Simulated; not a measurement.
Level of theory: DFT PBE, scalar-relativistic, plane waves, PAW. All cells share a 420 eV cutoff and Γ-centred k meshes spaced at most about 0.3 Å⁻¹ (about 0.25 or finer for metals, 2π included). Spin is collinear.

Temperature and zero-point effects are left out.

Two relaxed structures of ZnRuC₄N₄:

1. (parallel moments up to 1.0 μB)

```
Zn Ru C N
1.0
     5.97035    0.00000    0.00000
     0.00000    5.97035    0.00000
     0.00000    0.00000    5.97035
Zn Ru C N
1 1 4 4
Cartesian
  0.0000 0.0000 0.0000
  2.9852 2.9852 2.9852
  1.1586 1.1586 1.1586
  1.1586 4.8117 4.8117
  4.8117 1.1586 4.8117
  4.8117 4.8117 1.1586
  1.8356 1.8356 1.8356
  1.8356 4.1348 4.1348
  4.1348 1.8356 4.1348
  4.1348 4.1348 1.8356
```

2. (parallel moments up to 0.7 μB)

```
Zn Ru C N
1.0
     5.89403    0.00000    0.00000
     0.00000    5.89403    0.00000
     0.00000    0.00000    5.89403
Zn Ru C N
1 1 4 4
Direct
  0.50000 0.50000 0.50000
  0.00000 0.00000 0.00000
  0.19284 0.19284 0.19284
  0.19284 0.80716 0.80716
  0.80716 0.19284 0.80716
  0.80716 0.80716 0.19284
  0.30790 0.30790 0.30790
  0.30790 0.69210 0.69210
  0.69210 0.30790 0.69210
  0.69210 0.69210 0.30790
```

Problem. Which placement of the atoms is lower in energy, and by how much?

Solution. Cell 2 is lower, by 148 meV/atom. The two share one framework of sites and differ in which element sits where. Cell 1 has space group P-43m (No. 215), 21.3 Å³/atom and no gap on its mesh; cell 2 has space group P-43m (No. 215), 20.5 Å³/atom and no gap. The shortest distance is 1.17 Å (C–N) in cell 1 and 1.17 Å (C–N) in cell 2. The denser one is the lower, and pressure would at first widen the difference. Even the lower one lies +0.48 eV/atom against the reference forms of the elements (uncorrected), so neither is stable at this level. In cell 1, Zn is surrounded by 4 C at 2.01 Å; Ru is surrounded by 4 N at 1.99 Å; C has 1 N at 1.17 Å and 1 Zn at 2.01 Å; around N lie 1 C at 1.17 Å and 1 Ru at 1.99 Å. In cell 2, Zn has 4 N at 1.96 Å; Ru has 4 C at 1.97 Å; C has 1 N at 1.17 Å and 1 Ru at 1.97 Å; around N lie 1 C at 1.17 Å and 1 Zn at 1.96 Å. Both come from invented guesses.

The magnetic state reached may not be the lowest. Cells relaxed within their symmetry can be saddle points.
